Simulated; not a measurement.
The calculation used DFT PBE, scalar-relativistic, plane waves, PAW. All cells share a 420 eV cutoff and Γ-centred k meshes spaced about 0.3 Å⁻¹ or finer (0.25 for metals, 2π included). No spin polarisation.

This relaxed YSF cell comes from a structure search over trial cells.

```yaml
crystal:
  lattice:
    - [3.78859, 0.00000, 0.00000]
    - [0.00000, 3.78859, 0.00000]
    - [0.00000, 0.00000, 6.86814]
  atoms:
    - { symbol: Y, position: [0.00000, 0.50000, 0.77145] }
    - { symbol: Y, position: [0.50000, 0.00000, 0.22855] }
    - { symbol: S, position: [0.00000, 0.50000, 0.35656] }
    - { symbol: S, position: [0.50000, 0.00000, 0.64344] }
    - { symbol: F, position: [0.00000, 0.00000, 0.00000] }
    - { symbol: F, position: [0.50000, 0.50000, 0.00000] }
```

Question: Is it a true minimum?

Answer: As far as tested, yes. The phonons on a 2×2×1 q mesh of the computed 6-atom cell show no imaginary mode. After random moves of the atoms it relaxes back. The optical modes at Γ run from 104 to 347 cm⁻¹ without the long-range field that lifts LO modes in polar insulators, and the highest mode on the mesh lies at 356 cm⁻¹. Y has 4 F at 2.46 Å and 5 S at 2.82–2.85 Å; S is surrounded by 5 Y at 2.82–2.85 Å, 4 F at 3.10 Å and 4 S at 3.33 Å; F has 4 Y at 2.46 Å, 4 F at 2.68 Å and 4 S at 3.10 Å.

Wall time of the runs, where recorded: PBE cell relaxation (6 atoms), 38 s on one thread; PBE phonon run, 3.2 min on 3 threads. They ran on Arm Neoverse V2. Launch command of the longer: `dft run input.yaml --threads 3 --pin off --max-ram 7680MiB --backend cpu --events-out ev --progress --plain --runs-dir out`. Each time covers all that its run computed. The hosts were shared, and the program was a development build.
